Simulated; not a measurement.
The calculation used an electronic-structure code, DFT PBE, scalar-relativistic, plane waves, PAW. All cells share a 420 eV cutoff and Γ-centred k meshes spaced at most about 0.3 Å⁻¹ (2π included). No spin polarisation.

These are static total energies at zero pressure.

**Question.** Order these relaxed structures of MgPtS₃ by energy, lowest first, with the energy over the lowest of them.
A.

```
Mg Pt S
1.0
     3.14151    1.81375    5.58026
    -3.14151    1.81375    5.58026
     0.00000   -3.62750    5.58026
Mg Pt S
2 2 6
Direct
  0.86232 0.86232 0.86232
  0.13768 0.13768 0.13768
  0.65866 0.65866 0.65866
  0.34133 0.34133 0.34133
  0.05977 0.72072 0.45916
  0.45916 0.05977 0.72072
  0.72072 0.45916 0.05977
  0.94023 0.27927 0.54084
  0.27927 0.54084 0.94023
  0.54084 0.94023 0.27927
```

B.

```
Mg Pt S
1.0
     3.25731   -1.87975    0.00000
     3.25731    1.87975    0.00000
    -2.13772    0.00000    8.63861
Mg Pt S
1 1 3
Direct
  0.78612 0.78612 0.25548
  0.26321 0.26321 0.69215
  0.88762 0.88762 0.56330
  0.64051 0.64051 0.82592
  0.42255 0.42255 0.16315
```

C.

```
Mg Pt S
1.0
     3.11581    1.79891    6.14913
    -3.11581    1.79891    6.14913
     0.00000   -3.59782    6.14913
Mg Pt S
2 2 6
Cartesian
  0.0000 0.0000 9.2237
  0.0000 0.0000 0.0000
  0.0000 0.0000 6.0321
  0.0000 0.0000 12.4153
  -1.0182 1.6567 10.9896
  -0.9257 -1.7101 10.9896
  1.9439 0.0534 10.9896
  1.0182 -1.6567 7.4578
  0.9257 1.7101 7.4578
  -1.9439 -0.0534 7.4578
```

**Answer.** C (0 meV/atom), A (62 meV/atom), B (125 meV/atom). Forms: C R-3; A ilmenite type, R-3; B Cm. Counting S atoms around Mg and Pt (those within 1.25 times the shortest such distance or 1.15 times the sum of covalent radii; a plus sign parts nearer from farther groups): C has Mg 6, Pt 6; A has Mg 6, Pt 6; B has Mg 3+1, Pt 6. All come from invented guesses.

No dispersion correction is applied, so the spacing and binding between layers, chains or molecules are poorly described (Cm), and this can change margins and order among such cells. These runs have no spin–orbit coupling, which can matter for Pt. Cells relaxed within their symmetry can be saddle points. Some structure types and database cells were kept out of the candidates from the start, so a known form may be missing.
